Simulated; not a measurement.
# Hf3SnSe8 (P-3m1) at 2 levels of theory

One geometry, relaxed with PBE; plane waves with PAW potentials, scalar-relativistic. No spin polarisation. Gaps are the least over mesh and band path; pressure is positive in compression.

```yaml
crystal:
  lattice:
    - [3.79729, 0.00000, 0.00000]
    - [-1.89864, 3.28855, 0.00000]
    - [0.00000, 0.00000, 28.19703]
  atoms:
    - { symbol: Hf, position: [0.00000, 0.00000, 0.75104] }
    - { symbol: Hf, position: [0.00000, 0.00000, 0.00000] }
    - { symbol: Hf, position: [0.00000, 0.00000, 0.24896] }
    - { symbol: Sn, position: [0.00000, 0.00000, 0.50000] }
    - { symbol: Se, position: [0.33333, 0.66667, 0.80654] }
    - { symbol: Se, position: [0.33333, 0.66667, 0.05551] }
    - { symbol: Se, position: [0.33333, 0.66667, 0.30448] }
    - { symbol: Se, position: [0.33333, 0.66667, 0.55739] }
    - { symbol: Se, position: [0.66667, 0.33333, 0.94449] }
    - { symbol: Se, position: [0.66667, 0.33333, 0.19346] }
    - { symbol: Se, position: [0.66667, 0.33333, 0.44261] }
    - { symbol: Se, position: [0.66667, 0.33333, 0.69552] }
```

| level | cutoff (eV) | k mesh | gap (eV) | pressure (GPa) |
| --- | --- | --- | --- | --- |
| PBE | 420 | 12×12×2 | 0.44 | 0.0 |

Q: What comes out on the same cell with r2SCAN?

A:
```tsv
level	cutoff (eV)	k mesh	gap (eV)	pressure (GPa)
r2SCAN	500	12×12×2	0.73	-1.3
```

Spin-orbit coupling matters for the bands of heavy elements and is left out. The cell holds layers, chains or molecules and no dispersion correction was added, so their binding is poorly described.

The structure comes from a generated guess; another structure or a mixture of phases may lie lower.

Wall times with 12 atoms in the input, where recorded: PBE single point, 4.5 min; r2SCAN single point, 6.8 min; PBE cell relaxation, 8.8 min. They ran on one thread of Intel Xeon 6975P-C (Granite Rapids). Launch command: `dft run input.yaml --threads 1 --pin off --max-ram 2560MiB --backend cpu --events-out ev --progress --plain --runs-dir out`. Each time covers all that its run computed. The hosts were shared, and the program was a development build.
